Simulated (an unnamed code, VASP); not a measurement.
**One calculation of Fe, two programs**

```
Fe
1.0
     2.45103    0.00000    0.00000
    -1.22551    2.12265    0.00000
     0.00000    0.00000    7.88939
Fe
4
Direct
  0.00000 0.00000 0.00000
  0.00000 0.00000 0.50000
  0.33333 0.66667 0.25000
  0.66667 0.33333 0.75000
```

Alike in both runs: task single point; functional PBE; k mesh 17 × 17 × 5; occupations fermi-dirac, width 0.1 eV; no spin polarisation.

|  | VASP | unnamed code |
| --- | --- | --- |
| version | VASP 6.6.1 | unnamed code |
| potentials or method | VASP PAW PBE potentials, release 64 (Fe) | plane waves (420 eV) with PAW, scalar-relativistic |
| plane-wave cutoff (eV) | 520 | 420 |
| valence electrons in the cell | 32 | 64 |

The unnamed code gave:

| Property | Result |
| --- | --- |
| pressure (GPa) | 0.0 |
| largest component of the traceless stress (GPa) | 0.02 |

Problem. Which values does VASP return?

Solution. Pressure (GPa): -0.7; largest component of the traceless stress (GPa): 0.07.

The two sets of potentials don't hold the same shells in valence.

Caveats: the run has no spin polarisation. Spin polarisation is off, so any magnetic state and its effect on volume and gap are missing.

Run times:

- unnamed code: 13 s of wall time on 1 thread of an Intel Xeon Platinum 8259CL (Skylake/Cascade Lake), started by `dft run input.yaml --threads 1 --pin off --max-ram 3584MiB --backend cpu --events-out ev --progress --plain --runs-dir out`.

Each run was timed once on a host shared with other jobs, which can slow it. A time includes anything else that the run computed. The unnamed code was a development build.
